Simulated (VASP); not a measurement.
SiGe (ordered alloy on diamond lattice): one PBE single-point calculation in two programs

```yaml
crystal:
  lattice:
    - [1.96272, 1.13318, 6.41060]
    - [-1.96272, 1.13318, 6.41060]
    - [0.00000, -2.26635, 6.41060]
  atoms:
    - { symbol: Si, position: [0.18612, 0.18612, 0.18612] }
    - { symbol: Ge, position: [0.68898, 0.68898, 0.68898] }
    - { symbol: Si, position: [0.81388, 0.81388, 0.81388] }
    - { symbol: Ge, position: [0.31102, 0.31102, 0.31102] }
```

The two codes use different PAW datasets and cutoffs. VASP's cell holds 36 valence electrons and the unnamed code's 36. The unnamed code's stress includes a Pulay correction; VASP's doesn't. The unnamed code solved a whole band path, VASP its corner points and band edges.

Cutoffs: 520 eV in VASP, 420 eV in the unnamed code. k meshes: 8×8×8 and 8×8×8.

```json
{"": "gap between bands v and c", "VASP": "0.46 eV", "unnamed code": "0.46 eV"}
{"": "least direct gap", "VASP": "0.51 eV", "unnamed code": "0.51 eV"}
{"": "pressure", "VASP": "2.2 GPa", "unnamed code": "2.2 GPa"}
{"": "largest force", "VASP": "0.07 eV/Å", "unnamed code": "0.07 eV/Å"}
```

Band v is the last that the valence electrons fill when counted band by band, and c is the next. Levels in eV from the top of v, the unnamed code:

| point | v−1 | v | c | c+1 |
| --- | --- | --- | --- | --- |
| Γ | 0.00 | 0.00 | 0.51 | 1.66 |
| L | -2.62 | -2.20 | 1.01 | 1.78 |
| B1 | -2.55 | -2.52 | 1.63 | 1.74 |
| B | -2.55 | -2.52 | 1.63 | 1.74 |
| Z | -0.61 | -0.61 | 1.20 | 1.33 |
| X | -2.78 | -2.41 | 1.30 | 3.03 |
| Q | -2.78 | -2.41 | 1.30 | 3.03 |
| F | -1.42 | -1.37 | 0.56 | 0.62 |

VASP:

```json
{"point": "Γ", "v−1": "0.00", "v": "0.00", "c": "0.51", "c+1": "1.66"}
{"point": "L", "v−1": "-2.62", "v": "-2.20", "c": "1.01", "c+1": "1.78"}
{"point": "B1", "v−1": "-2.55", "v": "-2.52", "c": "1.64", "c+1": "1.74"}
{"point": "B", "v−1": "-2.55", "v": "-2.52", "c": "1.64", "c+1": "1.74"}
{"point": "Z", "v−1": "-0.60", "v": "-0.60", "c": "1.21", "c+1": "1.33"}
{"point": "X", "v−1": "-2.78", "v": "-2.40", "c": "1.31", "c+1": "3.04"}
{"point": "Q", "v−1": "-2.78", "v": "-2.40", "c": "1.31", "c+1": "3.04"}
{"point": "F", "v−1": "-1.42", "v": "-1.37", "c": "0.56", "c+1": "0.62"}
```

Forces (eV/Å), VASP:

| atom | Fx | Fy | Fz |
| --- | --- | --- | --- |
| Si | 0.000 | 0.000 | -0.070 |
| Ge | 0.000 | 0.000 | 0.074 |
| Si | 0.000 | 0.000 | 0.070 |
| Ge | 0.000 | 0.000 | -0.074 |

unnamed code:

| atom | Fx | Fy | Fz |
| --- | --- | --- | --- |
| Si | 0.000 | 0.000 | -0.071 |
| Ge | 0.000 | 0.000 | 0.070 |
| Si | 0.000 | 0.000 | 0.071 |
| Ge | 0.000 | 0.000 | -0.070 |

The PBE single point behind this (4 atoms in its input) took 3.7 min (wall time) on one MPI rank of Intel Xeon 6975P-C. Launch command: `mpirun -np 1 vasp_std`. The host was shared with other jobs.
